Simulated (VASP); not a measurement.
A run of VASP 6.6.1 is set up as follows.

Contents of INCAR:

```
SYSTEM = HgSe
PREC = Accurate
ENCUT = 520
EDIFF = 1E-6
ISMEAR = 0
SIGMA = 0.05
LREAL = .False.
LASPH = .True.
NELM = 100
ALGO = Fast
ISIF = 2
LWAVE = .False.
LCHARG = .True.
GGA = PS
LELF = .True.
LVHAR = .True.
NBANDS = 16
```

Contents of KPOINTS:

```
Automatic mesh
0
Gamma
  6 6 6
  0 0 0
```

Contents of POSCAR:

```
HgSe
1.0
    3.5830681125      0.0000000000      0.0000000000
    0.0000000000      3.5830681125      0.0000000000
    0.0000000000      0.0000000000      3.5830681125
Hg Se
1 1
Direct
    0.0000000000      0.0000000000      0.0000000000
    0.5000000000      0.5000000000      0.5000000000
```

Potentials or basis: VASP PAW PBE potentials, release 64 (Hg, Se).

Run with:

```bash
$ cat potpaw_PBE.64/Hg/POTCAR potpaw_PBE.64/Se/POTCAR > POTCAR
$ mpirun -np 1 vasp_std > vasp.out
```

Q: Predict the pressure.

A: -3.1 GPa.

Q: Estimate the band gap on the k mesh.

A: None (metal or under the smearing width).

Caveat: the PAW data sets were made with another functional, which shifts forces and pressure a little. Spin-orbit coupling is left out, which matters for the levels of Hg.

Cost: the PBEsol single point behind this (2 atoms in its input) took 10 s of wall time on one MPI rank of Intel Xeon Platinum 8488C (Sapphire Rapids). The host was shared, so the time is rough.
